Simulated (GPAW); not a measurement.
# AlP (Pm-3m) in GPAW: reference runs

Aim: a first look at AlP with PBE, on the cell as given.

Everything below comes from runs of GPAW 26.7.0. Logs are shortened: lines on timing, memory, paths and dates and some standing lists are left out, and cuts for length are marked. The log counts tension as positive stress, the text compression.

## 1. The crystal as given

The structure is cubic, space group Pm-3m (No. 221). Conventional cell: a = 3.119 Å, b = 3.119 Å, c = 3.119 Å, α = 90.00°, β = 90.00°, γ = 90.00°. Around Al (site symmetry m-3m) lie 8 P at 2.70 Å. P (site symmetry m-3m) is surrounded by 8 Al at 2.70 Å.

The cell was built by a generator and needn't be a form met in nature.

## 2. Single point, PBE

Input file run.py:

```python
from ase import Atoms
from ase.dft.bandgap import bandgap
from ase.io import write
from ase.units import Bohr, GPa
from gpaw import GPAW, PW
from gpaw.elf import elf_from_dft_calculation

atoms = Atoms(['Al', 'P'],
              cell=[[3.11911, 0.0, 0.0],
                    [0.0, 3.11911, 0.0],
                    [0.0, 0.0, 3.11911]],
              scaled_positions=[[0.0, 0.0, 0.0],
                                [0.5, 0.5, 0.5]],
              pbc=True)

calc = GPAW(mode=PW(600),
            xc='PBE',
            kpts={'size': (9, 9, 9), 'gamma': True},
            occupations={'name': 'fermi-dirac', 'width': 0.05},
            nbands=11,
            convergence={'density': 1e-05, 'energy': 1e-05},
            maxiter=150,
            txt='gpaw.txt')
atoms.calc = calc
energy = atoms.get_potential_energy()
forces = atoms.get_forces()
stress = atoms.get_stress()
calc.write('gs.gpw')
write('result.traj', atoms)
print(f'Energy: {energy:.6f} eV')
print('Forces (eV/A):')
print(forces.round(4))
print('Stress (GPa):', (stress / GPa).round(3))
print('Fermi level:', round(calc.get_fermi_level(), 4), 'eV')
print(f'Gap: {bandgap(calc)[0]:.4f} eV, direct: {bandgap(calc, direct=True)[0]:.4f} eV')

# fields on the real-space grid
write('density.cube', atoms, data=calc.get_pseudo_density() * Bohr**3)
write('potential.cube', atoms, data=calc.get_electrostatic_potential())
write('elf.cube', atoms, data=elf_from_dft_calculation(calc).data)
```

Potentials or basis: GPAW PAW data sets (gpaw-data 1.2.1), pw.

On the command line:

```
$ OMP_NUM_THREADS=1 python run.py
```

gpaw.txt:

```text
__  _  _
 | _ |_)|_||  |
 |__||  | ||/\| - 26.7.0

Input parameters:
  mode=PW(ecut=600.0),
  convergence={'density': 1e-05, 'energy': 1e-05},
  kpts=MonkhorstPack(size=(9, 9, 9), gamma=True),
  maxiter=150,
  nbands=11,
  occupations=Occupations(name='fermi-dirac', width=0.05),
  xc=XC(name='PBE')

Diagonalizing LCAO Hamiltonian
Converting LCAO to pw mode
   .-------.
  /|       |
 * |       |
 | |  P    |
 | .-------.
 |/       /
 Al------*

Atoms  # Å, Bohr magnetons
|   | symbol |        x |        y |        z |    initial magnetic moments |
|---|--------|----------|----------|----------|-----------------------------|
| 0 |     Al | 0.000000 | 0.000000 | 0.000000 | ( 0.0000,  0.0000,  0.0000) |
| 1 |      P | 1.559555 | 1.559555 | 1.559555 | ( 0.0000,  0.0000,  0.0000) |

Unit cell  # Å
| periodic |        x |        y |        z |  lengths |    angles |
|----------|----------|----------|----------|----------|-----------|
|      yes | 3.119110 | 0.000000 | 0.000000 | 3.119110 | 90.000000 |
|      yes | 0.000000 | 3.119110 | 0.000000 | 3.119110 | 90.000000 |
|      yes | 0.000000 | 0.000000 | 3.119110 | 3.119110 | 90.000000 |

Number of symmetries: 48
Symmetry operations  # r_c * U_cc + t_c -> r_c
|    | kind |            matrix            |
|----|------|------------------------------|
|  0 |  E   |  1, 0, 0,  0, 1, 0,  0, 0, 1 |
|  1 |  σ   |  1, 0, 0,  0, 1, 0,  0, 0,-1 |
|  2 |  σ   |  1, 0, 0,  0, 0, 1,  0, 1, 0 |
|  3 |  C4  |  1, 0, 0,  0, 0, 1,  0,-1, 0 |
|  4 |  C4  |  1, 0, 0,  0, 0,-1,  0, 1, 0 |
|  5 |  σ   |  1, 0, 0,  0, 0,-1,  0,-1, 0 |
|  6 |  σ   |  1, 0, 0,  0,-1, 0,  0, 0, 1 |
|  7 |  C2  |  1, 0, 0,  0,-1, 0,  0, 0,-1 |
|  8 |  σ   |  0, 1, 0,  1, 0, 0,  0, 0, 1 |
|  9 |  C2  |  0, 1, 0,  1, 0, 0,  0, 0,-1 |
| 10 |  C3  |  0, 1, 0,  0, 0, 1,  1, 0, 0 |
| 11 |  S6  |  0, 1, 0,  0, 0, 1, -1, 0, 0 |
| 12 |  S6  |  0, 1, 0,  0, 0,-1,  1, 0, 0 |
| 13 |  C3  |  0, 1, 0,  0, 0,-1, -1, 0, 0 |
| 14 |  C4  |  0, 1, 0, -1, 0, 0,  0, 0, 1 |
| 15 |  S4  |  0, 1, 0, -1, 0, 0,  0, 0,-1 |
| 16 |  C3  |  0, 0, 1,  1, 0, 0,  0, 1, 0 |
| 17 |  S6  |  0, 0, 1,  1, 0, 0,  0,-1, 0 |
| 18 |  σ   |  0, 0, 1,  0, 1, 0,  1, 0, 0 |
| 19 |  C4  |  0, 0, 1,  0, 1, 0, -1, 0, 0 |
| 20 |  C2  |  0, 0, 1,  0,-1, 0,  1, 0, 0 |
| 21 |  S4  |  0, 0, 1,  0,-1, 0, -1, 0, 0 |
| 22 |  S6  |  0, 0, 1, -1, 0, 0,  0, 1, 0 |
| 23 |  C3  |  0, 0, 1, -1, 0, 0,  0,-1, 0 |
| 24 |  S6  |  0, 0,-1,  1, 0, 0,  0, 1, 0 |
| 25 |  C3  |  0, 0,-1,  1, 0, 0,  0,-1, 0 |
| 26 |  C4  |  0, 0,-1,  0, 1, 0,  1, 0, 0 |
| 27 |  σ   |  0, 0,-1,  0, 1, 0, -1, 0, 0 |
| 28 |  S4  |  0, 0,-1,  0,-1, 0,  1, 0, 0 |
| 29 |  C2  |  0, 0,-1,  0,-1, 0, -1, 0, 0 |
| 30 |  C3  |  0, 0,-1, -1, 0, 0,  0, 1, 0 |
| 31 |  S6  |  0, 0,-1, -1, 0, 0,  0,-1, 0 |
| 32 |  C4  |  0,-1, 0,  1, 0, 0,  0, 0, 1 |
| 33 |  S4  |  0,-1, 0,  1, 0, 0,  0, 0,-1 |
| 34 |  S6  |  0,-1, 0,  0, 0, 1,  1, 0, 0 |
| 35 |  C3  |  0,-1, 0,  0, 0, 1, -1, 0, 0 |
| 36 |  C3  |  0,-1, 0,  0, 0,-1,  1, 0, 0 |
| 37 |  S6  |  0,-1, 0,  0, 0,-1, -1, 0, 0 |
| 38 |  σ   |  0,-1, 0, -1, 0, 0,  0, 0, 1 |
| 39 |  C2  |  0,-1, 0, -1, 0, 0,  0, 0,-1 |
| 40 |  σ   | -1, 0, 0,  0, 1, 0,  0, 0, 1 |
| 41 |  C2  | -1, 0, 0,  0, 1, 0,  0, 0,-1 |
| 42 |  C2  | -1, 0, 0,  0, 0, 1,  0, 1, 0 |
| 43 |  S4  | -1, 0, 0,  0, 0, 1,  0,-1, 0 |
| 44 |  S4  | -1, 0, 0,  0, 0,-1,  0, 1, 0 |
| 45 |  C2  | -1, 0, 0,  0, 0,-1,  0,-1, 0 |
| 46 |  C2  | -1, 0, 0,  0,-1, 0,  0, 0, 1 |
| 47 |  i   | -1, 0, 0,  0,-1, 0,  0, 0,-1 |

BZ-sampling:
  Number of BZ points: 729
  Number of IBZ points: 35

  Monkhorst-Pack size: [9, 9, 9]
  Monkhorst-Pack shift: [0, 0, 0]

K-points  # in reciprocal-cell coordinates
|     |                                coordinates |     weight |
|-----|--------------------------------------------|------------|
|   0 | (  0.00000000,   0.00000000,   0.00000000) | 0.00137174 |
|   1 | (  0.11111111,   0.00000000,   0.00000000) | 0.00823045 |
|   2 | (  0.11111111,   0.11111111,   0.00000000) | 0.01646091 |
|   3 | (  0.11111111,   0.11111111,   0.11111111) | 0.01097394 |
|   4 | (  0.22222222,   0.00000000,   0.00000000) | 0.00823045 |
|   5 | (  0.22222222,   0.11111111,   0.00000000) | 0.03292181 |
|   6 | (  0.22222222,   0.11111111,   0.11111111) | 0.03292181 |
|   7 | (  0.22222222,   0.22222222,   0.00000000) | 0.01646091 |
|   8 | (  0.22222222,   0.22222222,   0.11111111) | 0.03292181 |
|   9 | (  0.22222222,   0.22222222,   0.22222222) | 0.01097394 |
| ... |                                            |            |
|  34 | (  0.44444444,   0.44444444,   0.44444444) | 0.01097394 |

Plane wave coefficients: 1028
Cutoff: 600.0 eV

Spin-components: 1 (collinear spins)
Bands:           11
Projectors:      10
Spin-degeneracy: 2
Datatype:        complex128

Parallelization:
  kpt:    1
  domain: 1
  band:   1

Density:
  Valence electrons: 8.0
  Components: 1
  Grid points: [18 18 18]
  Charge: 0.0  # |e|

Potential:
  Grid points: [18 18 18]

species:
  Al:
    name:    Aluminium
    Z:       13.0
    valence: 3
    core:    10
    charge:  0.0  # [|e|]
    compensation charges:
      type: gauss
      rc: 0.34  # [Å]
      lmax: 2
    cutoffs:
      filter: 1.91  # [Å]
      core: 2.36  # [Å]
    projectors
    | kind |    occ | energy [eV] | rcut [Å] |
    |------|--------|-------------|----------|
    |   3s |  2.000 |      -7.753 |    1.085 |
    |   3p |  1.000 |      -2.712 |    1.085 |
    |    s |        |      19.459 |    1.085 |
    |    p |        |      24.499 |    1.085 |
    |    d |        |       0.000 |    1.085 |

    Using partial waves for Al as LCAO basis

  P:
    name:    Phosphorus
    Z:       15.0
    valence: 5
    core:    10
    charge:  0.0  # [|e|]
    compensation charges:
      type: gauss
      rc: 0.30  # [Å]
      lmax: 2
    cutoffs:
      filter: 1.69  # [Å]
      core: 1.81  # [Å]
    projectors
    | kind |    occ | energy [eV] | rcut [Å] |
    |------|--------|-------------|----------|
    |   3s |  2.000 |     -13.968 |    0.953 |
    |   3p |  3.000 |      -5.506 |    0.953 |
    |    s |        |      13.244 |    0.953 |
    |    p |        |      21.705 |    0.953 |
    |    d |        |       0.000 |    0.953 |

    Using partial waves for P as LCAO basis

Reference energy: -15906.336924  # eV

eigensolver:
  PPCG
  Converge bands: occupied
  niter=2

density mixing:
  MSR1-Mixer
  Pratt-step length: 0.05
  Maximum mixing coefficient: 0.75
  Old densities: 10
  SVD Regularization: 0.005
  Good broyden scale: 1.0
  Trust region scale: 1.0
  Backstep threshold: 4.0
  History deletion threshold: 6.0
  Fourier metric: weight=20.0, sigma=0.015

occupation numbers:
  Fermi-Dirac:
    width: 0.0500  # eV

poisson solver:
  ecut: 4800.0  # eV

xc functional:
  name: PBE with 2 nearest neighbor stencil

convergence criteria:
- Maximum integral of absolute [dens]ity change: 1e-05 electrons / valence electron
- Maximum [total energy] change in last 3 cyles: 1e-05 eV / valence electron
- Maximum integral of absolute [eigenst]ate change: 4e-08 eV^2 / valence electron
maximum number of iterations: 150

SCF iterations
|iter     | |      energy | eigst |  dens |
|---------|-|-------------|-------|-------|
|iter:   1| |   -8.921246 | -0.00 |       |
|iter:   2| |   -8.915207 | -2.50 | -1.13 |
|iter:   3| |   -8.864661 | -2.52 | -1.16 |
|iter:   4| |   -8.863337 | -3.59 | -1.72 |
|iter:   5| |   -8.863039 | -4.59 | -2.09 |
|iter:   6| |   -8.863085 | -5.75 | -2.86 |
|iter:   7| |   -8.863074c| -7.18 | -3.55 |
|iter:   8| |   -8.863074c| -8.16c| -4.69 |
|iter:   9| |   -8.863074c| -9.00c| -5.12c|

Converged in 9 steps
Energy contributions relative to reference atoms: (reference = -15906.336924)

Energy contributions:
  Kinetic:           7.009769
  Coulomb:          -4.203697
  Zero:             -0.026901
  External:          0.000000
  Xc:              -11.636512
  Entropy:          -0.011465
  Spinorbit:         0.000000
  ----------------------------
  Free energy:      -8.868807
  Extrapolated:     -8.863074

dipole moment: (-5.352069, -5.352069, -5.352069)  # |e|*Ang

Fermi level: 8.481
Eigenvalues  # (at kpt = [0.000, 0.000, 0.000])
| band index |      eig [eV] | occ [0-2] |
|------------|---------------|-----------|
|          0 |        -5.687 |     2.000 |
|          1 |         7.692 |     2.000 |
|          2 |         7.692 |     2.000 |
|          3 |         7.692 |     2.000 |
|          4 |         9.490 |     0.000 |
|          5 |        11.365 |     0.000 |
|          6 |        11.365 |     0.000 |
|          7 |        20.323 |     0.000 |
|          8 |        20.323 |     0.000 |
|          9 |        20.323 |     0.000 |
|         10 |        21.179 |     0.000 |

No gap
No difference between direct/indirect transitions

Forces  # eV/Ang
|        x |        y |       z |
|----------|----------|---------|
| -0.00000 | -0.00000 | 0.00000 |  # Al   0
| -0.00000 |  0.00000 | 0.00000 |  # P    1

Stress tensor  # eV/Ang^3
|         x |         y |         z |
|-----------|-----------|-----------|
| -0.003051 |  0.000000 |  0.000000 |
|  0.000000 | -0.003051 |  0.000000 |
|  0.000000 |  0.000000 | -0.003051 |

# Writing to gs.gpw (mode='')
```

It took 6.7 s on 1 thread of Arm Neoverse V2, shared host; peak memory 0.14 GiB.

What came out:

| Quantity | Value |
| --- | --- |
| Free energy | -8.8688 eV |
| Pressure | 0.5 GPa |
| Band gap on the k mesh | none (metal or under the smearing width) |

Levels at points of the mesh, in eV from the Fermi level:
| k point | band 1 | band 2 | band 3 | band 4 | band 5 | band 6 | band 7 | band 8 |
| --- | --- | --- | --- | --- | --- | --- | --- | --- |
| (0.00, 0.00, 0.00) | -14.17 | -0.79 | -0.79 | -0.79 | 1.01 | 2.88 | 2.88 | 11.84 |
